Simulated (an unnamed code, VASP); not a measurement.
One calculation of SrTe, two programs

```xyz
2
Lattice="0.0000 3.7368 3.7368 3.7368 0.0000 3.7368 3.7368 3.7368 0.0000" Properties=species:S:1:pos:R:3 pbc="T T T"
Sr    0.0000    0.0000    0.0000
Te    1.8684    1.8684    1.8684
```

Alike in both runs: task single point; functional PBE; k mesh 6 × 6 × 6; occupations gaussian, width 0.02 eV; no spin polarisation.

```csv
,VASP,unnamed code
version,VASP 6.6.1,unnamed code
potentials or method,"VASP PAW PBE potentials, release 64 (Sr_sv, Te)","scalar-relativistic, plane waves, PAW"
plane-wave cutoff (eV),520,420
valence electrons in the cell,16,26
```

```csv
,VASP,unnamed code,unnamed code less VASP
gap on the k mesh at the Fermi level (eV),2.75,2.74,-0.002
least direct gap on the mesh (eV),2.88,2.88,-0.003
pressure (GPa),0.0,0.0,-0.06
```

The two sets of potentials don't hold the same shells in valence.

Caveats: spin-orbit coupling is left out, which moves the levels of the heavy elements. A k mesh can miss the band edges.

Cost of the runs:

- unnamed code: 4.2 s of wall time on 1 thread (processor not recorded), started by `dft run input.yaml --threads 1 --pin off --max-ram 1228MiB --backend cpu --events-out ev --progress --plain --runs-dir out`.

Each time is that of a single run on a host shared with other jobs, which can slow it. A time includes anything else that the run computed. The unnamed code was a development build. These times show the scale of the cost.
